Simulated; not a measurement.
## Lu$_{2}$SeO$_{2}$, a known structure type with other elements, at an estimated volume

```
Lu O Se
1.0
     1.94119    3.36224    0.00000
    -1.94119    3.36224    0.00000
     0.00000    0.00000    6.79560
Lu O Se
2 2 1
Direct
  0.33330 0.33340 0.29000
  0.66670 0.66660 0.71000
  0.33330 0.33340 0.62000
  0.66670 0.66660 0.38000
  0.00000 0.00000 0.00000
```

Method: PBE, spin-orbit coupling; PAW, plane waves to 420 eV, 7×7×4 Γ-centred mesh, gaussian occupations (width 0.0977 eV), atoms fixed.

The state carries no moments; the state need not be the lowest.

**Question.** What does the stress say?

**Answer.** The pressure is -7.4 GPa (compression positive), so with the atoms held at these fractions the cell would first shrink. The principal stresses -8.1, -8.1, -6.0 GPa differ, so its shape would change too.

**Question.** What is the character of the valence top and the conduction bottom?

**Answer.** Within 0.7 eV of the edges, the states project mainly on Se p (78 %) below the gap and on Lu d (62 %) and Lu s (15 %) above it.

**Question.** Is it stable against the elements?

**Answer.** -2.97 eV an atom against the elements' usual phases (free molecules for gases, crystals otherwise, with no correction for O₂ or N₂), so it is bound against them; other compounds may still compete. Relaxing would lower it.

**Question.** What is the band gap?

**Answer.** The gap is 2.07 eV, indirect (the least direct gap found is 2.15 eV).

**Question.** How is the charge shared?

**Answer.** Bader charges in e: Lu +2.06, Se -1.33, O -1.40. In the mean Lu gives up most and O takes most.

**Question.** Which atom feels the largest force, and which way?

**Answer.** The largest is on Lu1 (and as large on other atoms): 0.68 eV/Å, components (0.00, 0.00, 0.68). It makes 0° with the line to a nearest neighbour, O3 at 2.24 Å, pointing towards it.

Origin: a known structure type with other elements, at an estimated volume, so it need not be a known compound.

The run behind this (5 atoms in its input) took 1.7 min of wall time on 2 threads (processor not recorded). The program was a development build.
